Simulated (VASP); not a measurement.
Here is a VASP 6.6.1 calculation.

The input INCAR:

```
SYSTEM = W
PREC     = Accurate       ! precision mode
ENCUT    = 520            ! plane-wave cutoff, eV
EDIFF    = 1E-7           ! SCF threshold, eV
ISMEAR   = -1             ! smearing method
SIGMA    = 0.02           ! smearing width, eV
LREAL    = .False.        ! projectors in reciprocal space
LASPH    = .True.         ! aspherical terms in the spheres
NELM     = 100            ! most SCF steps
ALGO     = Normal         ! electronic algorithm
ISIF     = 2              ! what is computed and relaxed
LWAVE    = .False.        ! write WAVECAR
LCHARG   = .True.         ! write CHGCAR
LDIPOL   = .True.       
IDIPOL   = 3            
DIPOL    = 0.5 0.5 0.500
GGA      = PE             ! functional
LELF     = .True.         ! ELF
LVHAR    = .True.       
LVACPOTAV= .True.       
NBANDS   = 13             ! bands
```

KPOINTS

```
Automatic mesh
0
Gamma
  14 14 1
  0 0 0
```

Contents of POSCAR:

```
W
1.0
    2.4995679929      0.0000000000      0.0000000000
    0.0000000000      2.4995679929      0.0000000000
    0.0000000000      0.0000000000     16.0000000000
W
1
Direct
    0.0000000000      0.0000000000      0.5000000000
```

Potentials or basis: VASP PAW PBE potentials, release 64 (W_sv).

The run is started by

```sh
$ cat potpaw_PBE.64/W_sv/POTCAR > POTCAR
$ mpirun -np 1 vasp_std > vasp.out
```

Task: What does it give for the work function of the lower face?

Result: 5.26 eV.

Task: Estimate the work function of the upper face.

Result: 5.26 eV.

Task: Predict the band gap on the k mesh.

Result: None (metal or under the smearing width).

Spin-orbit coupling is left out, which matters for the levels of W.

Timing: the PBE single point behind this took 49 s on one MPI rank of Intel Xeon Platinum 8488C (Sapphire Rapids). The host was shared, so the time is rough.
